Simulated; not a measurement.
A 12-atom cell of Hf₃TiO₈ built on the cubic fluorite structure (relaxed group Cmmm) was relaxed with 3 functionals, cell and atoms free, the symmetry of the start kept (meshes: PBE 4×4×6, r2SCAN 4×4×6, PBEsol 4×4×6). (Calculated; spin-unpolarised; the phase may be known or hypothetical.)

The r2SCAN result:
```
Ti O Hf
1.0
     3.52610   -4.99802    0.00000
     3.52610    4.99802    0.00000
     0.00000    0.00000    3.54265
Ti O Hf
1 8 3
Cartesian
  0.0000 0.0000 0.0000
  3.5261 1.2575 1.7713
  3.5261 3.7993 1.7713
  5.3358 -1.2321 0.0000
  5.3358 1.2321 0.0000
  1.7164 -1.2321 0.0000
  1.7164 1.2321 0.0000
  3.5261 -3.7993 1.7713
  3.5261 -1.2575 1.7713
  1.7630 -2.4990 1.7713
  1.7630 2.4990 1.7713
  3.5261 0.0000 0.0000
```

It is orthorhombic, Cmmm (No. 65); conventional cell a = 7.052 Å, b = 9.996 Å, c = 3.543 Å, 10.41 Å³ an atom. Around Ti lie 8 O at 2.11–2.14 Å; around O lie 4 Hf at 2.16–2.17 Å; around O lie 2 Ti at 2.14 Å and 2 Hf at 2.19 Å; around Hf lie 8 O at 2.16–2.19 Å; around O lie 1 Ti at 2.11 Å and 3 Hf at 2.18–2.19 Å; around Hf lie 8 O at 2.17–2.19 Å.

Problem. Order the functionals by the relaxed volume, smallest first.
A. PBE
B. r2SCAN
C. PBEsol

Solution. C (10.31 Å³/atom), B (10.41 Å³/atom), A (10.65 Å³/atom).

Problem. How does the cell change with PBE?

Solution. a = 7.106 Å, b = 10.074 Å, c = 3.570 Å; the volume differs by +2.3 % from r2SCAN's. Around Ti lie 8 O at 2.13–2.16 Å; around O lie 4 Hf at 2.17–2.19 Å; around O lie 2 Ti at 2.16 Å and 2 Hf at 2.21 Å (further sites aren't listed).

Problem. How does the cell change with PBEsol?

Solution. a = 7.029 Å, b = 9.966 Å, c = 3.532 Å; the volume differs by -0.9 % from r2SCAN's. Ti has 8 O at 2.10–2.13 Å; O has 4 Hf at 2.15–2.17 Å; O has 2 Ti at 2.13 Å and 2 Hf at 2.19 Å (further sites aren't listed).

Problem. Held at the r2SCAN cell, what mean stress does PBE find, and does its sign point to its own minimum?

Solution. Yes. PBE +5.96 GPa, and its relaxed volume is +2.3 % from r2SCAN's. Compression counts positive, so a positive stress asks for a larger cell.

Wall-clock times with 12 atoms in the input: PBE band structure, 13 s; PBE relaxation, 14 s; r2SCAN relaxation, 15 s; PBEsol relaxation, 21 s. They ran on one NVIDIA H100 GPU, with 2 threads of AMD EPYC 7R13 (Zen 3). This isn't a like-for-like benchmark. The hosts were shared with other jobs. The program was a development build.
